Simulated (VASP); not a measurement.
# BAs (P1) in VASP: single point with PBE

Aim: the single point of BAs with PBE.

All numbers are computed with VASP 6.6.1; they aren't measurements. Logs are shortened: lines on timing, memory, paths and dates and some standing lists are left out, and cuts for length are marked.

## 1. Starting point

The typed cell holds 2 atoms: a = 3.511 Å, b = 3.560 Å, c = 3.536 Å, α = 59.58°, β = 59.39°, γ = 58.34°.

The cell was built by a generator and needn't be a form met in nature.

## 2. Single point, PBE, non-collinear spin, zero start, spin-orbit coupling

File INCAR:

```
SYSTEM = BAs
PREC = Accurate
ENCUT = 520
EDIFF = 1E-6
ISMEAR = -1
SIGMA = 0.1
LREAL = .FALSE.
LASPH = .TRUE.
NELM = 150
ALGO = Normal
ISIF = 2
LWAVE = .FALSE.
LCHARG = .TRUE.
LNONCOLLINEAR = .TRUE.
MAGMOM = 0 0 0 0 0 0
LORBIT = 11
LSORBIT = .TRUE.
GGA_COMPAT = .FALSE.
LORBMOM = .TRUE.
GGA = PE
LVHAR = .TRUE.
NBANDS = 20
```

File KPOINTS:

```
Automatic mesh
0
Gamma
  6 6 6
  0 0 0.5
```

File POSCAR:

```
BAs
1.0
    0.0559959600      2.4583886900      2.5067273100
    2.4984329700      0.0263836100      2.5363406700
    2.5053425500      2.4949106200      0.0194740300
B As
1 1
Direct
   -0.1032049730      0.8509176211      0.8800765944
    0.6493059730      0.6004923789      0.6298004056
```

Potentials or basis: VASP PAW PBE potentials, release 64 (B, As).

Launch:

```console
$ cat potpaw_PBE.64/B/POTCAR potpaw_PBE.64/As/POTCAR > POTCAR
$ mpirun -np 1 vasp_ncl > vasp.out
```

OUTCAR:

```text
SYSTEM = BAs
   PREC = Accurate
   ENCUT = 520
   EDIFF = 1E-6
   ISMEAR = -1
   LREAL = .FALSE.
   LASPH = .TRUE.
   NELM = 150
   ISIF = 2
   LNONCOLLINEAR = .TRUE.
   LORBIT = 11
   LSORBIT = .TRUE.
   GGA = PE

 ion  position               nearest neighbor table
   1  0.897  0.851  0.880-   2 2.12   2 2.15   2 2.16   2 2.17
   2  0.649  0.600  0.630-   1 2.12   1 2.15   1 2.16   1 2.17

  Warning from LATTYP: Got some problem with cell dimensions!
  Tried to take original basis but could not verify dimensions!
  LATTYP: Found a triclinic cell.
 ALAT       =     5.9756071062
 B/A-ratio  =     0.5768261032
 C/A-ratio  =     0.5917012590
 COS(alpha) =     0.0042734880
 COS(beta)  =     0.2949214217
 COS(gamma) =     0.8593832826

  Lattice vectors:

 A1 = (  -4.8917836000,   2.3954831500,   2.4576399200)
 A2 = (  -2.4424370100,   2.4320050800,  -0.0296133600)
 A3 = (  -2.5053425500,  -2.4949106200,  -0.0194740300)

Analysis of symmetry for initial positions (statically):
=====================================================================
 Subroutine PRICEL returns:
 Original cell was already a primitive cell.

 Routine SETGRP: Setting up the symmetry group for a
 triclinic supercell.

 Subroutine GETGRP returns: Found  1 space group operations
 (whereof  1 operations were pure point group operations)
 out of a pool of  2 trial point group operations.

The static configuration has the point symmetry C_1 .

Analysis of symmetry for dynamics (positions and initial velocities):
=====================================================================
 Subroutine PRICEL returns:
 Original cell was already a primitive cell.

 Routine SETGRP: Setting up the symmetry group for a
 triclinic supercell.

 Subroutine GETGRP returns: Found  1 space group operations
 (whereof  1 operations were pure point group operations)
 out of a pool of  2 trial point group operations.

The dynamic configuration has the point symmetry C_1 .

Analysis of structural, dynamic, and magnetic symmetry:
=====================================================================
 Subroutine PRICEL returns:
 Original cell was already a primitive cell.

 Routine SETGRP: Setting up the symmetry group for a
 triclinic supercell.

 Subroutine GETGRP returns: Found  1 space group operations
 (whereof  1 operations were pure point group operations)
 out of a pool of  2 trial point group operations.

The overall configuration has the point symmetry C_1 .

 Subroutine INISYM returns: Found  1 space group operations
 (whereof  1 operations are pure point group operations),
 and found     1 'primitive' translations

----------------------------------------------------------------------------------------

                                     Primitive cell

  volume of cell :      30.6073

  direct lattice vectors                    reciprocal lattice vectors
     0.055995960  2.458388690  2.506727310    -0.206729256  0.206020869  0.201496440
     2.498432970  0.026383610  2.536340670     0.202767994 -0.205150897  0.196665371
     2.505342550  2.494910620  0.019474030     0.201558769  0.199980409 -0.200626550

  length of vectors
     3.511480073  3.560321249  3.535774248     0.354658144  0.349111756  0.347662357

  position of ions in fractional coordinates (direct lattice)
     0.896795027  0.850917621  0.880076594
     0.649305973  0.600492379  0.629800406

  ion indices of the primitive-cell ions
   primitive index   ion index
                 1           1
                 2           2

----------------------------------------------------------------------------------------

 KPOINTS: Automatic mesh

Automatic generation of k-mesh.
 Grid dimensions read from file:
 generate k-points for:    6    6    6

 Generating k-lattice:

  Cartesian coordinates                     Fractional coordinates (reciprocal lattice)
    -0.034454876  0.034336812  0.033582740     0.166666667  0.000000000 -0.000000000
     0.033794666 -0.034191816  0.032777562     0.000000000  0.166666667  0.000000000
[... 97 lines left out ...]
 number of electron       8.0000000 magnetization      -0.0000001      0.0000000      0.0000001

 number of electron       8.0000000 magnetization       0.0000001     -0.0000000     -0.0000000

 Free energy of the ion-electron system (eV)
  ---------------------------------------------------
  ext. energy  EPLUGINS =         0.00000000
  ---------------------------------------------------
  free energy    TOTEN  =       -11.31934012 eV

  energy without entropy =      -11.31930196  energy(sigma->0) =      -11.31932104

 E-fermi :   5.5377     XC(G=0): -10.0883

 val. band max:        4.8528770750   @ k =  -0.0000   0.0000  -0.0833
 cond. band min:       6.2633456584   @ k =   0.5000  -0.0000   0.4167
 fundamental gap:      1.4104685834
 Fermi energy:         5.5377019059

 k-point     1 :       0.0000    0.0000    0.0833
  band No.  band energies     occupation
      1      -9.3896      1.00000
      2      -9.3895      1.00000
      3       3.8504      1.00000
      4       3.8568      1.00000
      5       4.5994      0.99992
      6       4.6061      0.99991
[... 541 lines left out ...]
     19      16.6672      0.00000
     20      16.7031      0.00000

 [... further k-points ...]
[... 5 lines left out ...]
  --------------------------------------------------------------------------------------
  -------------------------------------------------------------------------------------
  Total       -1.7336907     -1.6038845     -2.3027956     -0.6142854      0.1248869     -0.4048126
  in kB      -90.7521308    -83.9572691   -120.5426141    -32.1555115      6.5373572    -21.1904016
  external PRESSURE =     -98.4173380 kB  Pullay stress =       0.0000000 kB

 VOLUME and BASIS-vectors are now :
 -----------------------------------------------------------------------------
  energy-cutoff  :      520.00
  volume of cell :       30.61
      direct lattice vectors                 reciprocal lattice vectors
     0.055995960  2.458388690  2.506727310    -0.206729256  0.206020869  0.201496440
     2.498432970  0.026383610  2.536340670     0.202767994 -0.205150897  0.196665371
     2.505342550  2.494910620  0.019474030     0.201558769  0.199980409 -0.200626550

 POSITION                                       TOTAL-FORCE (eV/Angst)
 -----------------------------------------------------------------------------------
      4.38107      4.42283      4.42338         0.000907     -0.003905     -0.005511
      3.11451      3.18339      3.16295        -0.000907      0.003905      0.005511
 -----------------------------------------------------------------------------------
    total drift:                                0.000102     -0.000095      0.000001

  FREE ENERGIE OF THE ION-ELECTRON SYSTEM (eV)
  ---------------------------------------------------
  free  energy   TOTEN  =       -11.3193401171 eV

  energy  without entropy=      -11.3193019602  energy(sigma->0) =      -11.31932104

 orbital moment (x)

 # of ion     p       d       tot
 ----------------------------------------
  1        -0.000   0.000  -0.000
  2         0.000   0.000   0.000
 ----------------------------------------
            0.000   0.000   0.000

 orbital moment (y)

 # of ion     p       d       tot
 ----------------------------------------
  1        -0.000   0.000  -0.000
  2         0.000   0.000   0.000
 ----------------------------------------
            0.000   0.000   0.000

 orbital moment (z)

 # of ion     p       d       tot
 ----------------------------------------
  1        -0.000   0.000  -0.000
  2        -0.000   0.000  -0.000
 ----------------------------------------
           -0.000   0.000  -0.000

 Spin-Orbit-Coupling matrix elements

 Ion:    1  E_soc:     -0.0000103
 l=   1
     0.0000000    -0.0000017    -0.0000018
    -0.0000017     0.0000000    -0.0000017
    -0.0000018    -0.0000017     0.0000000
 l=   2
     0.0000000     0.0000000     0.0000000     0.0000000     0.0000000
     0.0000000     0.0000000     0.0000000     0.0000000     0.0000000
     0.0000000     0.0000000     0.0000000     0.0000000     0.0000000
     0.0000000     0.0000000     0.0000000     0.0000000     0.0000000
     0.0000000     0.0000000     0.0000000     0.0000000     0.0000000
 l=   3
     0.0000000     0.0000000     0.0000000     0.0000000     0.0000000     0.0000000     0.0000000
     0.0000000     0.0000000     0.0000000     0.0000000     0.0000000     0.0000000     0.0000000
     0.0000000     0.0000000     0.0000000     0.0000000     0.0000000     0.0000000     0.0000000
     0.0000000     0.0000000     0.0000000     0.0000000     0.0000000     0.0000000     0.0000000
     0.0000000     0.0000000     0.0000000     0.0000000     0.0000000     0.0000000     0.0000000
     0.0000000     0.0000000     0.0000000     0.0000000     0.0000000     0.0000000     0.0000000
     0.0000000     0.0000000     0.0000000     0.0000000     0.0000000     0.0000000     0.0000000

 Ion:    2  E_soc:     -0.0213766
 l=   1
     0.0000000    -0.0035368    -0.0035555
    -0.0035368     0.0000000    -0.0035324
    -0.0035555    -0.0035324     0.0000000
 l=   2
     0.0000000    -0.0000109     0.0000000    -0.0000110    -0.0000101
    -0.0000109     0.0000000    -0.0000077    -0.0000113    -0.0000025
     0.0000000    -0.0000077     0.0000000    -0.0000077     0.0000000
    -0.0000110    -0.0000113    -0.0000077     0.0000000    -0.0000025
    -0.0000101    -0.0000025     0.0000000    -0.0000025     0.0000000
 l=   3
     0.0000000     0.0000000     0.0000000     0.0000000     0.0000000     0.0000000     0.0000000
     0.0000000     0.0000000     0.0000000     0.0000000     0.0000000     0.0000000     0.0000000
     0.0000000     0.0000000     0.0000000     0.0000000     0.0000000     0.0000000     0.0000000
     0.0000000     0.0000000     0.0000000     0.0000000     0.0000000     0.0000000     0.0000000
     0.0000000     0.0000000     0.0000000     0.0000000     0.0000000     0.0000000     0.0000000
     0.0000000     0.0000000     0.0000000     0.0000000     0.0000000     0.0000000     0.0000000
     0.0000000     0.0000000     0.0000000     0.0000000     0.0000000     0.0000000     0.0000000

 total charge

# of ion       s       p       d       tot
------------------------------------------
    1        0.648   1.059   0.000   1.708
    2        1.179   1.571   0.069   2.819
--------------------------------------------------
tot          1.828   2.631   0.069   4.527

 magnetization (x)

# of ion       s       p       d       tot
------------------------------------------
    1       -0.000   0.000   0.000   0.000
    2        0.000  -0.000  -0.000  -0.000
--------------------------------------------------
tot          0.000  -0.000  -0.000  -0.000

 magnetization (y)

# of ion       s       p       d       tot
------------------------------------------
    1        0.000   0.000   0.000   0.000
    2        0.000   0.000  -0.000   0.000
--------------------------------------------------
tot          0.000   0.000  -0.000   0.000

 magnetization (z)

# of ion       s       p       d       tot
------------------------------------------
    1        0.000   0.000   0.000   0.000
    2        0.000   0.000  -0.000   0.000
--------------------------------------------------
tot          0.000   0.000  -0.000   0.000
```

Run time: 2.9 min. Hardware: 1 thread of AMD EPYC 9R45 (Zen 5), shared host; peak memory 0.34 GiB.

Results:

```
Free energy                                           : -11.3193 eV
Pressure                                              : -9.8 GPa
Largest force                                         : 0.007 eV/Å
Net moment                                            : 0.00 μB per cell
Valence electrons inside the program's atomic spheres : B 1.71; As 2.82
```

Forces on the atoms (eV/Å):
```
B    0.001 -0.004 -0.006
As  -0.001  0.004  0.006
```

Stress tensor (GPa, compression positive):
```
 -9.08  -3.22  -2.12
 -3.22  -8.40   0.65
 -2.12   0.65 -12.05
```

Moments on the atoms (μB; x, y, z):
```
B   0.00 0.00 0.00
As  0.00 0.00 0.00
```

Caveat: the k mesh is coarse (spacing up to 0.37 Å⁻¹), so the values aren't converged.
